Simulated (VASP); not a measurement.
# Co (Fd-3m) in VASP: notebook

One crystal, Co, is run at these levels: PBE; tasks: density of states, electric field gradients.

Program: VASP 6.6.1. These are calculated values, not measurements. Logs are shortened: lines on timing, memory, paths and dates and some standing lists are left out, and cuts for length are marked.

## (1) The crystal as given

It takes space group Fd-3m (No. 227, cubic). The conventional cell has a = 5.079 Å, b = 5.079 Å, c = 5.079 Å, α = 90.00°, β = 90.00°, γ = 90.00°. Co (site symmetry -43m) has 4 Co at 2.20 Å as nearest neighbours.

This isn't the form of Co at room conditions, which is hcp.

## (2) Density of states, PBE, collinear spin, typed start

POSCAR reads:

```
Co
1.0
    0.0000000000      2.5392919984      2.5392919984
    2.5392919984      0.0000000000      2.5392919984
    2.5392919984      2.5392919984      0.0000000000
Co
2
Direct
    0.0000000000      0.0000000000      0.0000000000
    0.2500000000      0.2500000000      0.2500000000
```

INCAR.step1 reads:

```
PREC     = Accurate       # precision mode
ENCUT    = 520            # plane-wave cutoff, eV
EDIFF    = 1E-7           # SCF threshold, eV
ISMEAR   = -1             # smearing method
SIGMA    = 0.05           # smearing width, eV
LREAL    = F              # projectors in reciprocal space
LASPH    = T              # aspherical terms in the spheres
NELM     = 150            # most SCF steps
ALGO     = Fast           # electronic algorithm
ISIF     = 2              # what is computed and relaxed
LWAVE    = F              # write WAVECAR
LCHARG   = T              # write CHGCAR
ISPIN    = 2              # spin polarisation
MAGMOM   = 2 2            # initial moments
LMAXMIX  = 4              # l up to which the mixer works
GGA      = PE             # functional
NBANDS   = 20             # bands
```

KPOINTS.step1 reads:

```
regular mesh
0
Gamma
  12 12 12
```

INCAR.step2 reads:

```
PREC     = Accurate       # precision mode
ENCUT    = 520            # plane-wave cutoff, eV
EDIFF    = 1E-7           # SCF threshold, eV
ISMEAR   = -5             # smearing method
SIGMA    = 0.05           # smearing width, eV
LREAL    = F              # projectors in reciprocal space
LASPH    = T              # aspherical terms in the spheres
NELM     = 150            # most SCF steps
ALGO     = Fast           # electronic algorithm
ISIF     = 2              # what is computed and relaxed
LWAVE    = F              # write WAVECAR
LCHARG   = F              # write CHGCAR
ISPIN    = 2              # spin polarisation
MAGMOM   = 2 2            # initial moments
LORBIT   = 11             # projections on sites
LMAXMIX  = 4              # l up to which the mixer works
GGA      = PE             # functional
NBANDS   = 20             # bands
NEDOS    = 2001           # points of the DOS
ICHARG   = 11             # starting density
```

KPOINTS.step2 reads:

```
regular mesh
0
Gamma
  18 18 18
```

Potentials or basis: VASP PAW PBE potentials, release 64 (Co).

Run with:

```
cat potpaw_PBE.64/Co/POTCAR > POTCAR
cp INCAR.step1 INCAR
cp KPOINTS.step1 KPOINTS
mpirun -np 1 vasp_std > vasp.out
cp INCAR.step2 INCAR
cp KPOINTS.step2 KPOINTS
mpirun -np 1 vasp_std > vasp.out
```

OUTCAR:

```text
PREC = Accurate
   ENCUT = 520
   EDIFF = 1E-7
   ISMEAR = -5
   LREAL = F
   LASPH = T
   NELM = 150
   ISIF = 2
   ISPIN = 2
   LORBIT = 11
   GGA = PE
   ICHARG = 11

 ion  position               nearest neighbor table
   1  0.000  0.000  0.000-   2 2.20   2 2.20   2 2.20   2 2.20
   2  0.250  0.250  0.250-   1 2.20   1 2.20   1 2.20   1 2.20

  LATTYP: Found a face centered cubic cell.
 ALAT       =     5.0785839968

  Lattice vectors:

 A1 = (   0.0000000000,   2.5392919984,   2.5392919984)
 A2 = (   2.5392919984,   0.0000000000,   2.5392919984)
 A3 = (   2.5392919984,   2.5392919984,   0.0000000000)

Analysis of symmetry for initial positions (statically):
=====================================================================
 Subroutine PRICEL returns:
 Original cell was already a primitive cell.

 Routine SETGRP: Setting up the symmetry group for a
 face centered cubic supercell.

 Subroutine GETGRP returns: Found 48 space group operations
 (whereof 24 operations were pure point group operations)
 out of a pool of 48 trial point group operations.

The static configuration has the point symmetry T_d .
 The point group associated with its full space group is O_h .

Analysis of symmetry for dynamics (positions and initial velocities):
=====================================================================
 Subroutine PRICEL returns:
 Original cell was already a primitive cell.

 Routine SETGRP: Setting up the symmetry group for a
 face centered cubic supercell.

 Subroutine GETGRP returns: Found 48 space group operations
 (whereof 24 operations were pure point group operations)
 out of a pool of 48 trial point group operations.

The dynamic configuration has the point symmetry T_d .
 The point group associated with its full space group is O_h .

Analysis of structural, dynamic, and magnetic symmetry:
=====================================================================
 Subroutine PRICEL returns:
 Original cell was already a primitive cell.

 Routine SETGRP: Setting up the symmetry group for a
 face centered cubic supercell.

 Subroutine GETGRP returns: Found 48 space group operations
 (whereof 24 operations were pure point group operations)
 out of a pool of 48 trial point group operations.

The overall configuration has the point symmetry T_d .
 The point group associated with its full space group is O_h .
[... 114 lines left out ...]
   EMIN   =  10.00;   EMAX   =-10.00  energy-range for DOS
   EFERMI =   0.00;   METHOD = LEGACY
   ISMEAR =    -5;   SIGMA  =   0.05  broadening in eV -4-tet -1-fermi 0-gaus
   EFERMI_NEDOS =   21; number of points for ismear=-14 and -15
   IALGO  =     68    algorithm
   IMIX   =      4    mixing-type and parameters
     AMIX     =   0.40;   BMIX     =  1.00
     AMIX_MAG =   1.60;   BMIX_MAG =  1.00
  volume/ion in A,a.u.               =      16.37       110.49
  Fermi-wavevector in a.u.,A,eV,Ry     =   1.341044  2.534206 24.468704  1.798399
  Thomas-Fermi vector in A             =   2.469309
   LORBIT       =     11    0 simple, 1 ext, 2 COOP (PROOUT), +10 PAW based schemes
   GGA     = PE    functional components
   LHFCALC =     F    Hartree Fock is set to
   AEXX    =    0.0000 exact exchange contribution
   IVDW    =     0    specifies the selected vdW correction
   LEPSILON=     F    determine dielectric tensor
   LRPA    =     F    only Hartree local field effects (RPA)
 spin polarized calculation
 RMM-DIIS sequential band-by-band and
 Fermi weights with tetrahedron method with Bloechl corrections
  energy-cutoff  :      520.00
  volume of cell :       32.75
 maximum number of plane-waves:       901

 number of electron      18.0000000 magnetization       3.4453991

 Free energy of the ion-electron system (eV)
  ---------------------------------------------------
  ext. energy  EPLUGINS =         0.00000000
  ---------------------------------------------------
  free energy    TOTEN  =       -11.50947040 eV

  energy without entropy =      -11.50947040  energy(sigma->0) =      -11.50947040

 E-fermi :   5.3053     XC(G=0): -10.8495

 val. band max:        5.3263326368   @ k =  -0.4444   0.2222   0.0000
 cond. band min:       5.2925687738   @ k =  -0.2778   0.2222   0.0556
 fundamental gap:     -0.0337638630
 Fermi energy:         5.3053039081

 spin component 1

 k-point     1 :       0.0000    0.0000    0.0000
  band No.  band energies     occupation
      1      -1.1432      1.00000
      2       1.9358      1.00000
      3       1.9358      1.00000
      4       2.1539      1.00000
      5       2.1539      1.00000
      6       2.1539      1.00000
[... 541 lines left out ...]
     19      21.1955      0.00000
     20      22.3379      0.00000

 [... further k-points ...]

 spin component 2

 k-point     1 :       0.0000    0.0000    0.0000
  band No.  band energies     occupation
      1      -1.0405      1.00000
      2       3.5939      1.00000
      3       3.5939      1.00000
      4       3.5939      1.00000
      5       3.6179      1.00000
      6       3.6179      1.00000
[... 541 lines left out ...]
     19      21.4278      0.00000
     20      22.5619      0.00000

 [... further k-points ...]
[... 5 lines left out ...]
  --------------------------------------------------------------------------------------
  -------------------------------------------------------------------------------------
  Total       -0.2244189     -0.2244189     -0.2244189     -0.0000000      0.0000000      0.0000000
  in kB      -10.9799928    -10.9799928    -10.9799928     -0.0000000      0.0000000      0.0000000
  external PRESSURE =     -10.9799928 kB  Pullay stress =       0.0000000 kB

 VOLUME and BASIS-vectors are now :
 -----------------------------------------------------------------------------
  energy-cutoff  :      520.00
  volume of cell :       32.75
      direct lattice vectors                 reciprocal lattice vectors
     0.000000000  2.539291998  2.539291998    -0.196905279  0.196905279  0.196905279
     2.539291998  0.000000000  2.539291998     0.196905279 -0.196905279  0.196905279
     2.539291998  2.539291998  0.000000000     0.196905279  0.196905279 -0.196905279

 POSITION                                       TOTAL-FORCE (eV/Angst)
 -----------------------------------------------------------------------------------
      0.00000      0.00000      0.00000         0.000000      0.000000      0.000000
      1.26965      1.26965      1.26965        -0.000000     -0.000000     -0.000000
 -----------------------------------------------------------------------------------
    total drift:                                0.000000      0.000000      0.000000

  FREE ENERGIE OF THE ION-ELECTRON SYSTEM (eV)
  ---------------------------------------------------
  free  energy   TOTEN  =       -11.5094704018 eV

  energy  without entropy=      -11.5094704018  energy(sigma->0) =      -11.50947040

 total charge

# of ion       s       p       d       tot
------------------------------------------
    1        0.532   0.347   7.312   8.191
    2        0.532   0.347   7.312   8.191
--------------------------------------------------
tot          1.064   0.693  14.624  16.381

 magnetization (x)

# of ion       s       p       d       tot
------------------------------------------
    1       -0.029  -0.012   1.759   1.719
    2       -0.029  -0.012   1.759   1.719
--------------------------------------------------
tot         -0.058  -0.023   3.519   3.438
```

OUTCAR.step1:

```text
PREC = Accurate
   ENCUT = 520
   EDIFF = 1E-7
   ISMEAR = -1
   LREAL = F
[... 1351 lines left out ...]
      0.00000      0.00000      0.00000         0.000000      0.000000      0.000000
      1.26965      1.26965      1.26965        -0.000000     -0.000000     -0.000000
 -----------------------------------------------------------------------------------
    total drift:                                0.000000      0.000000      0.000000

  FREE ENERGIE OF THE ION-ELECTRON SYSTEM (eV)
  ---------------------------------------------------
  free  energy   TOTEN  =       -11.5192504541 eV

  energy  without entropy=      -11.5032840592  energy(sigma->0) =      -11.51126726
```

OSZICAR.step1:

```text
N       E                     dE             d eps       ncg     rms          rms(c)
DAV:   1     0.977374844510E+02    0.97737E+02   -0.77900E+03  5784   0.107E+03
DAV:   2    -0.763006203477E+01   -0.10537E+03   -0.94331E+02  5836   0.208E+02
DAV:   3    -0.125795623009E+02   -0.49495E+01   -0.47502E+01  6508   0.578E+01
DAV:   4    -0.126668084801E+02   -0.87246E-01   -0.87143E-01  7364   0.683E+00
DAV:   5    -0.126693855204E+02   -0.25770E-02   -0.25767E-02  6816   0.106E+00    0.111E+01
RMM:   6    -0.122185941673E+02    0.45079E+00   -0.69027E+00  6675   0.284E+01    0.905E+00
RMM:   7    -0.115077624092E+02    0.71083E+00   -0.13189E+00  6601   0.131E+01    0.359E+00
RMM:   8    -0.115235561908E+02   -0.15794E-01   -0.23511E-02  7092   0.105E+00    0.177E+00
RMM:   9    -0.115132832255E+02    0.10273E-01   -0.12217E-02  6711   0.785E-01    0.913E-01
RMM:  10    -0.115167533754E+02   -0.34701E-02   -0.27799E-03  8304   0.356E-01    0.600E-01
RMM:  11    -0.115191870437E+02   -0.24337E-02   -0.10418E-03  6795   0.259E-01    0.638E-02
RMM:  12    -0.115192282268E+02   -0.41183E-04   -0.37567E-04  8222   0.122E-01    0.489E-02
RMM:  13    -0.115192484104E+02   -0.20184E-04   -0.98121E-05  8979   0.485E-02    0.194E-02
RMM:  14    -0.115192506690E+02   -0.22586E-05   -0.10889E-05  8650   0.179E-02    0.111E-02
RMM:  15    -0.115192502353E+02    0.43369E-06   -0.20336E-06  8524   0.859E-03    0.620E-03
RMM:  16    -0.115192503680E+02   -0.13272E-06   -0.41986E-07  6913   0.406E-03    0.235E-03
RMM:  17    -0.115192504541E+02   -0.86098E-07   -0.10255E-07  4451   0.215E-03
   1 F= -.11519250E+02 E0= -.11511267E+02  d E =-.159664E-01  mag=     3.4454
```

Run time: 2.5 min. Hardware: 1 thread of Intel Xeon 6975P-C (Granite Rapids), shared host; peak memory 0.29 GiB.

What came out:

```yaml
Net_moment: 3.45 μB per cell
Site_moments: Co +1.72 μB
Valence_electrons_inside_the_program's_atomic_spheres: Co 8.19
```

Levels at points of the mesh, in eV from the Fermi level:
Spin up:
```
           k point  band 9  band 10  band 11  band 12  band 13  band 14
(0.00, 0.00, 0.00)   -1.60    -0.67    -0.67    12.17    12.17    12.17
(0.50, 0.00, 0.00)   -1.35    -0.72    -0.72     0.69     8.87     8.87
(0.50, 0.50, 0.00)   -0.56    -0.56     1.21     1.21     4.61     4.61
```
Spin down:
```csv
k point,band 5,band 6,band 7,band 8,band 9,band 10
"(0.00, 0.00, 0.00)",-1.69,-1.69,0.01,0.01,0.01,1.43
"(0.50, 0.00, 0.00)",-1.61,-1.61,-1.11,0.56,0.56,1.13
"(0.50, 0.50, 0.00)",-1.38,-1.38,-0.09,-0.09,1.27,1.27
```

States per cell in windows of 1 eV (zero at the Fermi level; states under -8 eV left out):
```csv
from (eV),up,down,Co1_d_up,Co2_d_up,Co1_d_down,Co2_d_down,Co1_p_up,Co2_p_up
-8.0,0.00,0.00,0.00,0.00,0.00,0.00,0.00,0.00
-7.0,0.02,0.01,0.00,0.00,0.00,0.00,0.00,0.00
-6.0,0.11,0.10,0.00,0.00,0.00,0.00,0.00,0.00
-5.0,0.23,0.17,0.02,0.02,0.00,0.00,0.01,0.01
-4.0,3.45,0.30,1.47,1.47,0.02,0.02,0.03,0.03
-3.0,2.85,1.35,1.23,1.23,0.50,0.50,0.06,0.06
-2.0,1.71,3.72,0.75,0.75,1.61,1.61,0.04,0.04
-1.0,2.32,1.63,1.05,1.05,0.65,0.65,0.03,0.03
0.0,0.30,1.70,0.07,0.07,0.74,0.74,0.02,0.02
1.0,0.35,1.99,0.06,0.06,0.91,0.91,0.03,0.03
2.0,0.30,0.49,0.04,0.04,0.13,0.13,0.04,0.04
3.0,0.35,0.38,0.03,0.03,0.07,0.07,0.06,0.06
4.0,0.41,0.42,0.03,0.03,0.05,0.05,0.08,0.08
5.0,0.41,0.43,0.03,0.03,0.05,0.05,0.09,0.09
6.0,0.36,0.39,0.03,0.03,0.04,0.04,0.08,0.08
7.0,0.31,0.34,0.02,0.02,0.03,0.03,0.07,0.07
```

Caveat: tetrahedron occupations give inexact forces and stress in metals.

(Part 1 of 2 ends here.)
